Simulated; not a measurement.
**YbSn: Yb on a Sn site + Sn on a Yb site**

Level of theory: PBE, no spin polarisation, scalar-relativistic; plane waves to 420 eV (PAW set soft_2), k-mesh 3×3×3.

The relaxed host crystal (no gap at this level of theory):

```xyz
2
Lattice="3.4903 0.0000 0.0000 0.0000 3.4903 0.0000 0.0000 0.0000 4.4269" Properties=species:S:1:pos:R:3 pbc="T T T"
Yb    0.0000    0.0000    0.0000
Sn    1.7452    1.7452    2.2135
```

Supercell of 32 atoms, rows of the matrix [[2,-2,0],[-2,-2,0],[0,2,-2]] times the cell vectors; Yb on a Sn site at (0.500, 0.500, 0.500); Sn on a Yb site at (2.000, -2.000, 2.000) in fractions of the cell above. Atoms are relaxed at the host's cell, from a start shaken by 0.03 Å near the defect.

Distances from the Yb atom (Å), by shell of the perfect crystal:

| shell | perfect crystal | relaxed, charge 0 |
| --- | --- | --- |
| 8 Yb | 3.32 | 3.47 (3.40 to 3.56) |
| 4 Sn | 3.49 | 3.32 (3.19 to 3.46) |

```tsv
charge	gap of the cell on the mesh (eV)
0	0.00
```

No formation energy is given, since most atoms moved, so the host may distort by itself.

Caveats: 4f shell without a U, which puts 4f levels too near the Fermi level; most atoms moved far, the host may distort by itself; small supercell, so energies and levels can be off by tenths of an eV; one random start near the defect, so other minima are possible.

Wall times, where recorded: PBE cell relaxation (2 atoms), 2.3 s; PBE single point (32 atoms), 11 s; PBE relaxation (32 atoms), 7.9 min. They ran on 8 threads of AMD EPYC 9R45 (Zen 5). Launch command: `dft run input.yaml --threads 8 --pin off --max-ram 14336MiB --backend cpu --events-out ev --progress --plain --runs-dir out`. This isn't a like-for-like benchmark. The machines were shared, so the times are rough. The program was a development build.
